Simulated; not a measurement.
Level of theory: DFT PBE, scalar-relativistic, plane waves, PAW. All cells share a 420 eV cutoff and Γ-centred k meshes spaced at most about 0.3 Å⁻¹ (about 0.25 or finer for metals, 2π included). No spin polarisation.

These are static total energies at zero pressure.

Two forms of Si3As2 were relaxed alike.

A.

```cif
data_structure
_symmetry_space_group_name_H-M 'P-3m1'
_symmetry_Int_Tables_number 164
_cell_length_a 3.6036
_cell_length_b 3.6036
_cell_length_c 7.9225
_cell_angle_alpha 90.000
_cell_angle_beta 90.000
_cell_angle_gamma 120.000
_cell_volume 89.10
loop_
_atom_site_label
_atom_site_type_symbol
_atom_site_symmetry_multiplicity
_atom_site_Wyckoff_symbol
_atom_site_fract_x
_atom_site_fract_y
_atom_site_fract_z
_atom_site_occupancy
Si1 Si 2 d 0.33333 0.66667 0.58790 1
Si2 Si 1 a 0.00000 0.00000 0.00000 1
As1 As 2 d 0.33333 0.66667 0.19074 1
```

B.

```cif
data_structure
_symmetry_space_group_name_H-M 'R-3m:H'
_symmetry_Int_Tables_number 166
_cell_length_a 3.6834
_cell_length_b 3.6834
_cell_length_c 22.5439
_cell_angle_alpha 90.000
_cell_angle_beta 90.000
_cell_angle_gamma 120.000
_cell_volume 264.88
loop_
_atom_site_label
_atom_site_type_symbol
_atom_site_symmetry_multiplicity
_atom_site_Wyckoff_symbol
_atom_site_fract_x
_atom_site_fract_y
_atom_site_fract_z
_atom_site_occupancy
Si1 Si 6 c 0.66667 0.33333 0.13729 1
Si2 Si 3 a 0.00000 0.00000 0.00000 1
As1 As 6 c 0.33333 0.66667 0.26648 1
```

Question: Which is lower in energy, and by how much?

Answer: B is lower, by 57 meV/atom. A has space group P-3m1 (No. 164), 17.8 Å³/atom and no gap on its mesh; B has the anti-tetradymite type, space group R-3m (No. 166), 17.7 Å³/atom and no gap. Counting As atoms around Si (those within 1.25 times the shortest such distance or 1.15 times the sum of covalent radii; a plus sign parts nearer from farther groups; the shortest distance is added where it is long for a bond; a slash parts the counts of unlike sites), A has Si 3+1 from 2.7 Å/6 and B has Si 3/6. A and B both hold Si–Si nets. Even the lower one lies +0.23 eV/atom against the reference forms of the elements (uncorrected), so neither is stable at this level. In A, Si on a site of symmetry 3m is surrounded by 3 Si at 2.50 Å, 3 As at 2.72 Å and 1 As at 3.15 Å; around Si on a site of symmetry -3m lie 6 As at 2.57 Å; As is surrounded by 6 Si at 2.57–2.72 Å. In B, around Si on a site of symmetry 3m lie 3 Si at 2.51 Å and 3 As at 2.65 Å; Si on a site of symmetry -3m is surrounded by 6 As at 2.61 Å; around As lie 6 Si at 2.61–2.65 Å. Both come from invented guesses. Shaken at random and relaxed again, A falls into a cell with space group R-3m (No. 166), 185 meV/atom lower and the lowest form computed, so it is a saddle point or a shallow minimum.

Cells without such a test can be saddle points. Some candidate types were left out of the draw beforehand, so a known form may be missing.
